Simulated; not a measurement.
# Al2S3O12: the cost of one run

Program: an electronic-structure code. Level of theory: DFT, PBE, plane-wave PAW, default files, scalar-relativistic. These are calculated values, not measurements.

2 further runs of the same task are left out: 1 that didn't finish, 1 set aside as unsound or not needed.

## Step 1: The starting structure

Symmetry: R-3, No. 148, trigonal system. The conventional cell has a = 8.032 Å, b = 8.032 Å, c = 21.360 Å, α = 90.00°, β = 90.00°, γ = 120.00°. Around Al (site symmetry 3) lie 6 O at 1.88 Å. Around Al (site symmetry 3) lie 6 O at 1.89 Å. S (site symmetry 1) is surrounded by 4 O at 1.47 to 1.49 Å. O (site symmetry 1) is surrounded by 1 S at 1.48 Å and 1 Al at 1.88 Å. O (site symmetry 1) is surrounded by 1 S at 1.47 Å and 1 Al at 1.88 Å. O (site symmetry 1) is surrounded by 1 S at 1.48 Å and 1 Al at 1.89 Å. O (site symmetry 1) has 1 S at 1.49 Å and 1 Al at 1.89 Å as nearest neighbours.

As a file:

```cif
data_structure
_symmetry_space_group_name_H-M 'R-3:H'
_symmetry_Int_Tables_number 148
_cell_length_a 8.0320
_cell_length_b 8.0320
_cell_length_c 21.3600
_cell_angle_alpha 90.000
_cell_angle_beta 90.000
_cell_angle_gamma 120.000
_cell_volume 1193.38
loop_
_atom_site_label
_atom_site_type_symbol
_atom_site_symmetry_multiplicity
_atom_site_Wyckoff_symbol
_atom_site_fract_x
_atom_site_fract_y
_atom_site_fract_z
_atom_site_occupancy
Al1 Al 6 c 0.66667 0.33333 0.19060 1
Al2 Al 6 c 0.33333 0.66667 0.31484 1
S1 S 18 f 0.95442 0.62306 0.08275 1
O1 O 18 f 0.86618 0.52452 0.14220 1
O2 O 18 f 0.03055 0.83159 0.08894 1
O3 O 18 f 0.11368 0.58560 0.06923 1
O4 O 18 f 0.80970 0.55406 0.03163 1
```

The earlier run gave: gap on the mesh 6.26 eV, largest force 0.003 eV/Å, pressure 3.3 GPa.

Like atoms gathered into sites:

| site | atoms | first shell | V_zz (10²¹ V/m²) | η | C_Q (MHz) |
| --- | --- | --- | --- | --- | --- |
| Al1 | 1, 2 | 6 O at 1.88 Å | -0.16 | 0.00 | -0.573 (²⁷Al) |
| Al3 | 3, 4 | 6 O at 1.89 Å | 0.090 | 0.00 | 0.321 (²⁷Al) |
| S | 5, 6, 7, 8, … | 4 O at 1.47–1.49 Å | 1.49 | 0.53 | -2.51 (³³S) |
| O11 | 11, 12, 13, 14, … | 1 S at 1.48 Å, 1 Al at 1.88 Å, angle 154° | 15.16 | 0.09 | -9.38 (¹⁷O) |
| O17 | 17, 18, 19, 20, … | 1 S at 1.47 Å, 1 Al at 1.88 Å, angle 138° | 14.68 | 0.24 | -9.08 (¹⁷O) |
| O23 | 23, 24, 25, 26, … | 1 S at 1.48 Å, 1 Al at 1.89 Å, angle 143° | 15.05 | 0.12 | -9.31 (¹⁷O) |
| O29 | 29, 30, 31, 32, … | 1 S at 1.49 Å, 1 Al at 1.89 Å, angle 140° | 14.79 | 0.11 | -9.15 (¹⁷O) |

C_Q = eQV_zz/h, which is 24.18 MHz for Q = 1 b and V_zz = 10²¹ V/m²; η = (V_xx − V_yy)/V_zz. Quadrupole moments are those of Pyykkö's year-2017 table.

## Step 2: Atom 18 (O) moved by 0.05 Å

File input.yaml:

```yaml
crystal:
  lattice:
    - [4.016, 2.3186386811, 7.12]
    - [-4.016, 2.3186386811, 7.12]
    - [0.0, -4.6372773621, 7.12]
  atoms:
    - { symbol: Al, position: [0.1427321285, 0.1427321285, 0.1427321285] }
    - { symbol: Al, position: [0.8572678715, 0.8572678715, 0.8572678715] }
    - { symbol: Al, position: [0.3518252315, 0.3518252315, 0.3518252315] }
    - { symbol: Al, position: [0.6481747685, 0.6481747685, 0.6481747685] }
    - { symbol: S, position: [0.5403067869, 0.2486106286, 0.9628234189] }
    - { symbol: S, position: [0.9628234189, 0.5403067869, 0.2486106286] }
    - { symbol: S, position: [0.2486106286, 0.9628234189, 0.5403067869] }
    - { symbol: S, position: [0.4596932131, 0.7513893714, 0.0371765811] }
    - { symbol: S, position: [0.0371765811, 0.4596932131, 0.7513893714] }
    - { symbol: S, position: [0.7513893714, 0.0371765811, 0.4596932131] }
    - { symbol: O, position: [0.3823263497, 0.1994645508, -0.0083771258] }
    - { symbol: O, position: [-0.0083771258, 0.3823263497, 0.1994645508] }
    - { symbol: O, position: [0.1994645508, -0.0083771258, 0.3823263497] }
    - { symbol: O, position: [0.6176736503, 0.8005354492, 1.0083771258] }
    - { symbol: O, position: [1.0083771258, 0.6176736503, 0.8005354492] }
    - { symbol: O, position: [0.8005354492, 1.0083771258, 0.6176736503] }
    - { symbol: O, position: [0.7426458629, 0.1100269347, 0.8805077231] }
    - { symbol: O, position: [0.8841017861, 0.7462399259, 0.1028388088] }
    - { symbol: O, position: [0.1100269347, 0.8805077231, 0.7426458629] }
    - { symbol: O, position: [0.2573541371, 0.8899730653, 0.1194922769] }
    - { symbol: O, position: [0.1194922769, 0.2573541371, 0.8899730653] }
    - { symbol: O, position: [0.8899730653, 0.1194922769, 0.2573541371] }
    - { symbol: O, position: [0.5163734721, 0.4588522254, 0.8170979816] }
    - { symbol: O, position: [0.8170979816, 0.5163734721, 0.4588522254] }
    - { symbol: O, position: [0.4588522254, 0.8170979816, 0.5163734721] }
    - { symbol: O, position: [0.4836265279, 0.5411477746, 0.1829020184] }
    - { symbol: O, position: [0.1829020184, 0.4836265279, 0.5411477746] }
    - { symbol: O, position: [0.5411477746, 0.1829020184, 0.4836265279] }
    - { symbol: O, position: [0.5224314091, 0.2240095719, 0.1586699552] }
    - { symbol: O, position: [0.1586699552, 0.5224314091, 0.2240095719] }
    - { symbol: O, position: [0.2240095719, 0.1586699552, 0.5224314091] }
    - { symbol: O, position: [0.4775685909, 0.7759904281, 0.8413300448] }
    - { symbol: O, position: [0.8413300448, 0.4775685909, 0.7759904281] }
    - { symbol: O, position: [0.7759904281, 0.8413300448, 0.4775685909] }
kpoints:
  mp_grid: { grid: [3, 3, 3] }
scf:
  occupations: { method: fermi_dirac, width: 0.02 }
hamiltonian:
  xc: pbe
  pseudopotentials: { kind: paw }
output:
  forces: true
  stress: true
  populations: true
  efg:
    quadrupole_moments_barn: { Al: 0.1466, S: -0.0694, O: -0.02558 }
    contact_densities: true
```

Command:

```bash
> dft run input.yaml --threads 1 --pin off --max-ram 3072MiB --backend cpu --events-out ev --progress --plain --runs-dir out
```

**Question.** How long does this run take on 1 thread of Arm Neoverse V1, shared host, and how much memory does it need?

About 2.8 min, with a peak of 0.98 GiB.
